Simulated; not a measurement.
Method: DFT PBE, scalar-relativistic, plane waves, PAW. All cells share a 420 eV cutoff and Γ-centred k meshes spaced at most about 0.3 Å⁻¹ (2π included). No spin polarisation.

These are static total energies at zero pressure.

**Question.** Order these relaxed structures of HfTi3O8 by energy, lowest first, with the energy over the lowest of them.
A.

```
CELL_PARAMETERS angstrom
3.85831 0.00000 0.00000
0.00000 3.85831 0.00000
0.00000 0.00000 9.93748
ATOMIC_POSITIONS crystal
Hf 0.50000 0.50000 0.50000
Ti 0.00000 0.00000 0.00000
Ti 0.00000 0.50000 0.23766
Ti 0.50000 0.00000 0.76234
O 0.00000 0.00000 0.19940
O 0.50000 0.50000 0.72001
O 0.00000 0.50000 0.43997
O 0.50000 0.00000 0.96088
O 0.00000 0.50000 0.03912
O 0.50000 0.00000 0.56003
O 0.00000 0.00000 0.80060
O 0.50000 0.50000 0.27999
```

B.

```
CELL_PARAMETERS angstrom
4.67419 0.00000 0.00000
0.00000 5.63552 0.00000
-0.06512 0.00000 5.00662
ATOMIC_POSITIONS crystal
Hf 0.50000 0.57249 0.00000
Ti 0.00000 0.42614 0.50000
Ti 0.50000 0.93685 0.50000
Ti 0.00000 0.07671 0.00000
O 0.26510 0.63434 0.65312
O 0.73490 0.63434 0.34688
O 0.27080 0.87360 0.17070
O 0.72920 0.87360 0.82930
O 0.21126 0.35710 0.17879
O 0.78874 0.35710 0.82121
O 0.23675 0.12887 0.67605
O 0.76325 0.12887 0.32395
```

C.

```
CELL_PARAMETERS angstrom
4.90446 0.00000 0.00000
0.00000 4.90446 0.00000
0.00000 0.00000 4.90446
ATOMIC_POSITIONS crystal
Hf 0.50000 0.50000 0.50000
Ti 0.50000 0.00000 0.00000
Ti 0.00000 0.00000 0.50000
Ti 0.00000 0.50000 0.00000
O 0.75435 0.24565 0.24565
O 0.24565 0.24565 0.75435
O 0.75435 0.75435 0.75435
O 0.24565 0.75435 0.24565
O 0.24565 0.75435 0.75435
O 0.75435 0.75435 0.24565
O 0.24565 0.24565 0.24565
O 0.75435 0.24565 0.75435
```

**Answer.** A (0 meV/atom), B (17 meV/atom), C (263 meV/atom). Forms: A P-4m2; B P2; C Pm-3m. Counting O atoms around Hf and Ti (those within 1.25 times the shortest such distance or 1.15 times the sum of covalent radii, 1.27 where that leaves under three; a plus sign parts nearer from farther groups; a slash parts the counts of unlike sites): A has Hf 6, Ti 6; B has Hf 6, Ti 4+2/6; C has Hf 8, Ti 8. Origin: A and C, invented; B, invented, then shaken at random and relaxed again. Shaken at random and relaxed again, A came back.

These runs have no spin–orbit coupling, which can matter for Hf. Cells without such a test can be saddle points. Some structure types and database cells were kept out of the candidates from the start, so a known form may be missing.
